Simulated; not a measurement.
# PaC in the rocksalt structure

Method: PBE, scalar-relativistic; collinear spin; PAW, 420 eV, Γ-centred 12×12×12 mesh, 0.05 eV Gaussian smearing; PAW files: the program's generated set soft_2.

```cif
data_structure
_symmetry_space_group_name_H-M 'Fm-3m'
_symmetry_Int_Tables_number 225
_cell_length_a 5.0774
_cell_length_b 5.0774
_cell_length_c 5.0774
_cell_angle_alpha 90.000
_cell_angle_beta 90.000
_cell_angle_gamma 90.000
_cell_volume 130.89
loop_
_atom_site_label
_atom_site_type_symbol
_atom_site_symmetry_multiplicity
_atom_site_Wyckoff_symbol
_atom_site_fract_x
_atom_site_fract_y
_atom_site_fract_z
_atom_site_occupancy
Pa1 Pa 4 b 0.50000 0.00000 0.00000 1
C1 C 4 a 0.00000 0.00000 0.00000 1
```

The cell came from substitution into a structure type; whether the compound takes it is for experiment to say.

Magnetic state: non-magnetic, site spin moments none.

The cell above was scaled in volume, its shape and atoms being fixed by the lattice's symmetry. Energies are counted from the cell above.

Cell and atoms are those of this level's equilibrium.

```json
{"V (Å³/atom)": "15.462", "ΔE (meV/atom)": "29.99", "P from the stress (GPa)": "10.97"}
{"V (Å³/atom)": "15.707", "ΔE (meV/atom)": "15.61", "P from the stress (GPa)": "7.77"}
{"V (Å³/atom)": "16.035", "ΔE (meV/atom)": "3.74", "P from the stress (GPa)": "3.86"}
{"V (Å³/atom)": "16.362", "ΔE (meV/atom)": "0.00", "P from the stress (GPa)": "0.00"}
{"V (Å³/atom)": "16.689", "ΔE (meV/atom)": "3.22", "P from the stress (GPa)": "-2.99"}
{"V (Å³/atom)": "17.016", "ΔE (meV/atom)": "12.11", "P from the stress (GPa)": "-5.92"}
{"V (Å³/atom)": "17.507", "ΔE (meV/atom)": "37.43", "P from the stress (GPa)": "-10.46"}
{"V (Å³/atom)": "17.998", "ΔE (meV/atom)": "75.01", "P from the stress (GPa)": "-13.80"}
```

Task: Do the energies and the pressures agree? Compare −ΔE/ΔV between neighbouring points (1 meV/Å³ = 0.1602 GPa) with the mean of their pressures.

Result: 
```
interval (Å³/atom)  −ΔE/ΔV (GPa)  mean P (GPa)
    15.46 to 15.71           9.4           9.4
    15.71 to 16.03           5.8           5.8
    16.03 to 16.36           1.8           1.9
    16.36 to 16.69          -1.6          -1.5
    16.69 to 17.02          -4.4          -4.5
    17.02 to 17.51          -8.3          -8.2
    17.51 to 18.00         -12.3         -12.1
```
They differ by 0.13 GPa at most.

Task: What do the two routes give for V0, B0 and B0′?

Result: A third-order Birch–Murnaghan fit of the energies: V0 = 16.38 Å³/atom, B0 = 172 GPa, B0′ = 3.0. A polynomial of P in ln V, with B = −dP/d ln V at P = 0: V0 = 16.38 Å³/atom, B0 = 172 GPa, B0′ = 3.4. B0′ isn't converged to its last digit.

B0·V0 = 171.6 GPa × 16.38 Å³ = 17.55 eV/atom sets the scale: near the minimum ΔE ≈ ½ B0 V0 x², with x = V/V0 − 1, and a pressure of 1.7 GPa squeezes the volume by about 1 %. At the ends of the curve: x = −5.6 % predicts 27.8 meV/atom and the run gives 30.0; x = +9.8 % predicts 85.1 meV/atom and the run gives 75.0. Compression costs more and expansion less than the parabola says, since the crystal stiffens as it shrinks; B0′ measures that.

No spin–orbit coupling, a notable omission for heavy elements. The run is a metal.

Cost: 8 of the runs behind this (inputs of 2 atoms) took 3.2 to 11 s of wall time each (median 3.3 s), on 2 threads of Intel Xeon Platinum 8488C (Sapphire Rapids). Launch command: `dft run input.yaml --threads 2 --pin off --max-ram 3072MiB --backend cpu --events-out ev --progress --plain --runs-dir out`. The hosts were shared with other jobs. The program was a development build.
